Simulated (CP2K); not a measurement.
# Ag2S at PBE/SZV: moving one setting at a time, part 2 of 2

Aim: start from a run with usual settings and see what each changed setting does to the results.

CP2K 2026.2.

## (6) Change: KPOINTS = 7x7x7

Contents of run.inp:

```
&GLOBAL
 PROJECT run
 RUN_TYPE ENERGY_FORCE
 PRINT_LEVEL LOW
&END GLOBAL
&FORCE_EVAL
 METHOD QS
 STRESS_TENSOR ANALYTICAL
 &DFT
  BASIS_SET_FILE_NAME BASIS_MOLOPT
  POTENTIAL_FILE_NAME GTH_POTENTIALS
  &QS
   EXTRAPOLATION USE_GUESS
  &END QS
  &MGRID
   CUTOFF 350
   REL_CUTOFF 50
  &END MGRID
  &XC
   &XC_FUNCTIONAL PBE
   &END XC_FUNCTIONAL
  &END XC
  &KPOINTS
   SCHEME MONKHORST-PACK 7 7 7
   SYMMETRY F
   FULL_GRID F
  &END KPOINTS
  &SCF
   ADDED_MOS 9
   EPS_SCF 1e-6
   MAX_SCF 80
   &DIAGONALIZATION
   &END DIAGONALIZATION
   &MIXING
    METHOD BROYDEN_MIXING
    ALPHA 0.3
   &END MIXING
   &SMEAR
    METHOD FERMI_DIRAC
    ELECTRONIC_TEMPERATURE [K] 232
   &END SMEAR
   &PRINT
    &ITERATION_INFO
    &END ITERATION_INFO
   &END PRINT
  &END SCF
  &PRINT
   &BAND_STRUCTURE
    FILE_NAME bands.bs
    ADDED_MOS 6
    &KPOINT_SET
     UNITS B_VECTOR
     SPECIAL_POINT 0.00000000 0.00000000 0.00000000
     NPOINTS 0
    &END KPOINT_SET
    &KPOINT_SET
     UNITS B_VECTOR
     SPECIAL_POINT 0.50000000 0.00000000 0.50000000
     NPOINTS 0
    &END KPOINT_SET
    &KPOINT_SET
     UNITS B_VECTOR
     SPECIAL_POINT 0.62500000 0.25000000 0.62500000
     NPOINTS 0
    &END KPOINT_SET
    &KPOINT_SET
     UNITS B_VECTOR
     SPECIAL_POINT 0.37500000 0.37500000 0.75000000
     NPOINTS 0
    &END KPOINT_SET
    &KPOINT_SET
     UNITS B_VECTOR
     SPECIAL_POINT 0.50000000 0.50000000 0.50000000
     NPOINTS 0
    &END KPOINT_SET
    &KPOINT_SET
     UNITS B_VECTOR
     SPECIAL_POINT 0.50000000 0.25000000 0.75000000
     NPOINTS 0
    &END KPOINT_SET
   &END BAND_STRUCTURE
  &END PRINT
 &END DFT
 &SUBSYS
  &CELL
   A 4.37934038 0.00000000 0.00000000
   B 2.18967019 3.79262002 0.00000000
   C 2.18967019 1.26420667 3.57571644
  &END CELL
  &COORD
   SCALED
   S -0.00000000 0.00000000 0.00000000
   Ag 0.25000000 0.25000000 0.25000000
   Ag 0.75000000 0.75000000 0.75000000
  &END COORD
  &KIND S
   BASIS_SET SZV-MOLOPT-SR-GTH
   POTENTIAL GTH-PBE
  &END KIND
  &KIND Ag
   BASIS_SET SZV-MOLOPT-SR-GTH
   POTENTIAL GTH-PBE
  &END KIND
 &END SUBSYS
 &PRINT
  &STRESS_TENSOR
  &END STRESS_TENSOR
  &FORCES
  &END FORCES
 &END PRINT
&END FORCE_EVAL
```

The run is started by

```bash
$ cp2k.psmp -i run.inp
```

What it wrote, cut to the lines that bear on the results:

```text
[...]
 CP2K| version string:                                       CP2K version 2026.2
[...]
                             - Atoms:                                          3
[...]
                             - Spherical basis functions:                     22
[...]
 Number of electrons:                                                         28
[...]
     1 NoMix/Diag. 0.30E+00    0.6     0.66479688       -84.0567273494 -8.41E+01
[...]
    10 Broy./Diag. 0.30E+00    0.8     0.00000021       -84.1940272432  3.68E-06
  *** SCF run converged in    10 steps ***
[...]
  Overlap energy of the core charge distribution:               0.00000000013369
  Self energy of the core charge distribution:               -143.94611429865063
  Core Hamiltonian energy:                                     46.89639203301800
  Hartree energy:                                              26.86959198276869
  Exchange-correlation energy:                                -14.01388871729131
  Electronic entropic energy:                                  -0.00000824322736
  Fermi energy:                                                 0.23224773272235
  Total energy:                                               -84.19402724324799
  Total energy (extrapolated to T->0):                        -84.19402312163430
[...]
 ENERGY| Total FORCE_EVAL ( QS ) energy [hartree]            -84.194024743625093
 FORCES| Atomic forces [hartree/bohr]
 FORCES|   Atom     x               y               z               |f|
 FORCES|      1  1.35251196E-16  4.50700849E-08  5.74519490E-08   7.30208121E-08
 FORCES|      2 -2.60155758E-09 -5.51157206E-08 -1.69830392E-08   5.77315718E-08
 FORCES|      3  2.60156526E-09  1.00457961E-08 -4.04662059E-08   4.17755907E-08
 FORCES| Sum     7.81369251E-15  1.60409137E-13  2.70402913E-12
 FORCES| Total atomic force                                       2.70879414E-12
 STRESS| Analytical stress tensor [bar]
 STRESS|                        x                   y                   z
 STRESS|      x        5.40294907822E+04   1.01217944711E-02   7.15718439839E-03
 STRESS|      y        1.01217944711E-02   5.40291618484E+04  -4.54805818605E-02
 STRESS|      z        7.15718439839E-03  -4.54805818605E-02   5.40294212598E+04
 STRESS| 1/3 Trace                                             5.40293579635E+04
 STRESS| Determinant                                           1.57720963114E+14
[...]
```

Wall time 9.2 s (2 threads of Arm Neoverse V1, shared host); peak memory 0.24 GiB.

Neither run has a gap; the energy moves by -6.8 meV/atom.

## (7) Change: XC_FUNCTIONAL = BLYP

Changes to run.inp since step 6:

```diff
@@ -19,3 +19,3 @@
   &XC
-   &XC_FUNCTIONAL PBE
+   &XC_FUNCTIONAL BLYP
    &END XC_FUNCTIONAL
@@ -23,3 +23,3 @@
   &KPOINTS
-   SCHEME MONKHORST-PACK 7 7 7
+   SCHEME MONKHORST-PACK 5 5 5
    SYMMETRY F
```

The run is started by

```bash
$ cp2k.psmp -i run.inp
```

What it wrote, cut to the lines that bear on the results:

```text
[...]
 CP2K| version string:                                       CP2K version 2026.2
[...]
                             - Atoms:                                          3
[...]
                             - Spherical basis functions:                     22
[...]
 Number of electrons:                                                         28
[...]
     1 NoMix/Diag. 0.30E+00    0.4     0.61966088       -83.9367223473 -8.39E+01
[...]
    10 Broy./Diag. 0.30E+00    0.5     0.00000019       -84.0600904352  4.90E-06
  *** SCF run converged in    10 steps ***
[...]
  Overlap energy of the core charge distribution:               0.00000000013369
  Self energy of the core charge distribution:               -143.94611429865063
  Core Hamiltonian energy:                                     47.02054584030430
  Hartree energy:                                              26.77187018529405
  Exchange-correlation energy:                                -13.90636971439073
  Electronic entropic energy:                                  -0.00002244785623
  Fermi energy:                                                 0.24399698524366
  Total energy:                                               -84.06009043516555
  Total energy (extrapolated to T->0):                        -84.06007921123744
[...]
 ENERGY| Total FORCE_EVAL ( QS ) energy [hartree]            -84.060088615453992
 FORCES| Atomic forces [hartree/bohr]
 FORCES|   Atom     x               y               z               |f|
 FORCES|      1  3.95368689E-14  4.59766266E-08  4.57180341E-08   6.48381742E-08
 FORCES|      2  5.18994186E-09 -4.92840147E-08 -8.24796114E-09   5.02382172E-08
 FORCES|      3 -5.18999600E-09  3.28946057E-09 -3.76920174E-08   3.81895901E-08
 FORCES| Sum    -1.46024220E-14 -1.79276148E-11 -2.21944459E-10
 FORCES| Total atomic force                                       2.22667336E-10
 STRESS| Analytical stress tensor [bar]
 STRESS|                        x                   y                   z
 STRESS|      x        1.10069657833E+05  -3.38643006807E+00  -2.39456759912E+00
 STRESS|      y       -3.38643006807E+00   1.10073277512E+05  -1.42326892792E+00
 STRESS|      z       -2.39456759912E+00  -1.42326892792E+00   1.10074517849E+05
 STRESS| 1/3 Trace                                             1.10072484398E+05
 STRESS| Determinant                                           1.33363291503E+15
[...]
```

Wall time 6.9 s (2 threads of Arm Neoverse V1, shared host); peak memory 0.24 GiB.

Totals of another method or basis aren't compared here.

## (8) Change: REL_CUTOFF = 10

Changes to run.inp since step 7:

```diff
@@ -16,6 +16,6 @@
    CUTOFF 350
-   REL_CUTOFF 50
+   REL_CUTOFF 10
   &END MGRID
   &XC
-   &XC_FUNCTIONAL BLYP
+   &XC_FUNCTIONAL PBE
    &END XC_FUNCTIONAL
```

The run is started by

```bash
$ cp2k.psmp -i run.inp
```

What it wrote, cut to the lines that bear on the results:

```text
[...]
 CP2K| version string:                                       CP2K version 2026.2
[...]
                             - Atoms:                                          3
[...]
                             - Spherical basis functions:                     22
[...]
 Number of electrons:                                                         28
[...]
     1 NoMix/Diag. 0.30E+00    0.3     0.63925360       -84.0767325317 -8.41E+01
[...]
    10 Broy./Diag. 0.30E+00    0.3     0.00000023       -84.2111224633 -1.89E-06
  *** SCF run converged in    10 steps ***
[...]
  Overlap energy of the core charge distribution:               0.00000000013369
  Self energy of the core charge distribution:               -143.94611429865063
  Core Hamiltonian energy:                                     46.93440096298645
  Hartree energy:                                              26.85010285973202
  Exchange-correlation energy:                                -14.04949561926730
  Electronic entropic energy:                                  -0.00001636820804
  Fermi energy:                                                 0.23328267656000
  Total energy:                                               -84.21112246327043
  Total energy (extrapolated to T->0):                        -84.21111427916641
[...]
 ENERGY| Total FORCE_EVAL ( QS ) energy [hartree]            -84.211119506868812
 FORCES| Atomic forces [hartree/bohr]
 FORCES|   Atom     x               y               z               |f|
 FORCES|      1  4.02980950E-09  4.91499413E-08  5.39219889E-08   7.30721355E-08
 FORCES|      2 -5.44917570E-05 -3.15089801E-05 -2.22554071E-05   6.67642910E-05
 FORCES|      3  5.44865228E-05  3.14595055E-05  2.22067963E-05   6.67204875E-05
 FORCES| Sum    -1.20438293E-09 -3.24658028E-10  5.31120503E-09
 FORCES| Total atomic force                                       5.45571627E-09
 STRESS| Analytical stress tensor [bar]
 STRESS|                        x                   y                   z
 STRESS|      x        1.22963840559E+05   3.64772818091E+04   2.57933187305E+04
 STRESS|      y        3.64772818091E+04   8.08432475642E+04   1.48917798454E+04
 STRESS|      z        2.57933187305E+04   1.48917798454E+04   7.03133809404E+04
 STRESS| 1/3 Trace                                             9.13734896878E+04
 STRESS| Determinant                                           5.52381303230E+14
[...]
```

Wall time 4.5 s (2 threads of Arm Neoverse V1, shared host); peak memory 0.24 GiB.

Neither run has a gap; the energy moves by -161.8 meV/atom.

## (9) Results

What follows sums up all 2 parts.

| change | ends | gap (eV) | energy (meV/atom) | pressure (GPa) | time |
| --- | --- | --- | --- | --- | --- |
| none | converged | 0.00 | 0 | 5.4 | 7 s |
| ALPHA = 0.05 | converged | 0.00 | 0.0 | 0.0 | 7.5 s |
| KPOINTS = 4x4x4 | converged | 0.00 | -7.0 | 0.0 | 6.8 s |
| ELECTRONIC_TEMPERATURE = 50 | converged | 0.00 | +0.2 | 0.0 | 6.9 s |
| KPOINTS = 7x7x7 | converged | 0.00 | -6.8 | 0.0 | 9.2 s |
| XC_FUNCTIONAL = BLYP | converged | 0.00 | – | +5.6 | 6.9 s |
| REL_CUTOFF = 10 | converged | 0.00 | -161.8 | +3.7 | 4.5 s |

The first row holds values, the others changes from it. Keys are the program's: temperature in eV (tblite) or K (CP2K), cutoffs in Ry, CUTOFP in Å. Among the numerical settings, REL_CUTOFF = 10 moves the energy most (-161.8 meV/atom). The changed runs test settings; they are no properties of the crystal.
